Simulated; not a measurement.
Crystal: Lu, fcc type, 1 atom in the cell.

Level of theory: r²SCAN, all-electron LAPW, scalar-relativistic with a first-order correction to Dirac's equation for the inner shells Lu 4p, Lu 4d and those below them, point nucleus (development build).

k-mesh 12×12×12 Γ-centred; Fermi–Dirac smearing of 0.1 eV; no spin polarisation; no spin–orbit coupling.

| V (Å³/atom) | a (Å) | E − E(min) (meV/atom) | P (GPa) |
| --- | --- | --- | --- |
| 26.645 | 4.7412 | 32.07 | 4.30 |
| 27.514 | 4.7922 | 13.32 | 2.66 |
| 28.382 | 4.8421 | 2.95 | 1.20 |
| 29.251 | 4.8910 | 0.00 | -0.09 |
| 30.120 | 4.9390 | 3.67 | -1.25 |

Problem. Fit a third-order Birch–Murnaghan equation of state to the energies.

Solution. V₀ = 29.187 Å³/atom (a₀ = 4.887 Å), B₀ = 41.2 GPa, B₀′ = 2.97.

This cubic structure is a model: it isn't the usual form of the substance at ambient conditions, and such phases are metastable or hypothetical.
